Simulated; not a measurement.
Structure: AgI built on the rocksalt prototype, at its r2SCAN minimum. The symmetry is Fm-3m (No. 225, cubic); a = 6.125 Å in the conventional setting, 28.72 Å³ an atom. Around Ag lie 6 I at 3.06 Å; around I lie 6 Ag at 3.06 Å.

```yaml
crystal:
  lattice:
    - [0.00000, 3.06255, 3.06255]
    - [3.06255, 0.00000, 3.06255]
    - [3.06255, 3.06255, 0.00000]
  atoms:
    - { symbol: Ag, position: [0.00000, 0.00000, 0.00000] }
    - { symbol: I, position: [0.50000, 0.50000, 0.50000] }
```

4 runs of the program on this cell differ in the functional (and in the settings that go with it). Levels are in eV from each run's valence top; v1 is the last filled band, c1 the first empty one.

Run A, mean stress +0.5 GPa (compression positive):
```
point     v2     v1    c1    c2
    Γ  -1.24  -1.24  2.19  9.33
    X  -2.42  -2.42  1.82  6.56
    U  -2.70  -1.36  3.24  7.15
    L   0.00   0.00  4.39  6.52
```

Run B, mean stress 0.0 GPa (compression positive):
```
point     v2     v1    c1    c2
    Γ  -1.37  -1.37  1.67  8.66
    X  -2.46  -2.46  1.19  5.95
    U  -2.37  -1.29  2.59  6.51
    L   0.00   0.00  3.91  5.93
```

Run C, mean stress +8.5 GPa (compression positive):
```
point     v2     v1     c1     c2
    Γ  -1.07  -1.07   9.09  15.92
    X  -2.49  -2.49   8.56  12.63
    U  -3.19  -1.50   9.97  13.61
    L   0.00   0.00  10.66  13.18
```

Run D, mean stress +0.5 GPa (compression positive):
```
point     v2     v1    c1     c2
    Γ  -1.25  -1.25  2.83  10.05
    X  -2.45  -2.45  2.49   7.25
    U  -2.76  -1.38  3.93   7.85
    L   0.00   0.00  5.05   7.22
```

Problem. Match the runs to r2SCAN, HSE06, PBE0, Hartree-Fock.

Solution. A is HSE06, B is r2SCAN, C is Hartree-Fock, D is PBE0. In order of the gap: r2SCAN 1.19, HSE06 1.82, PBE0 2.49, Hartree-Fock 8.56 eV. The stress vanishes for r2SCAN, which relaxed the cell.

(Calculated; spin-unpolarised; the phase may be known or hypothetical.)

No spin-orbit coupling is included; it can move band edges with weight on the heavy atoms by tenths of an eV.

The program warns that its thresholds are loose for a hybrid's stress.

The meshes of the hybrids are coarse, so their gaps aren't converged to the digits shown.

Run times: 7 timed runs behind this (inputs of 2 atoms) needed 3.3 s to 2.9 min of wall time each (median 10 s), on 2 threads of Arm Neoverse N1. Among them: PBE band structure, 3.3 s; PBE relaxation, 5 s; r2SCAN single point, 6.4 s; r2SCAN relaxation, 10 s; PBE0 single point, 2.6 min; HSE06 single point, 2.6 min. Launch command: `dft run input.yaml --threads 2 --pin off --max-ram 2211MiB --backend cpu --events-out ev --progress --plain --runs-dir out`. The times give a sense of scale, and aren't a controlled comparison. The hosts were shared, so the times are rough. The program was a development build.
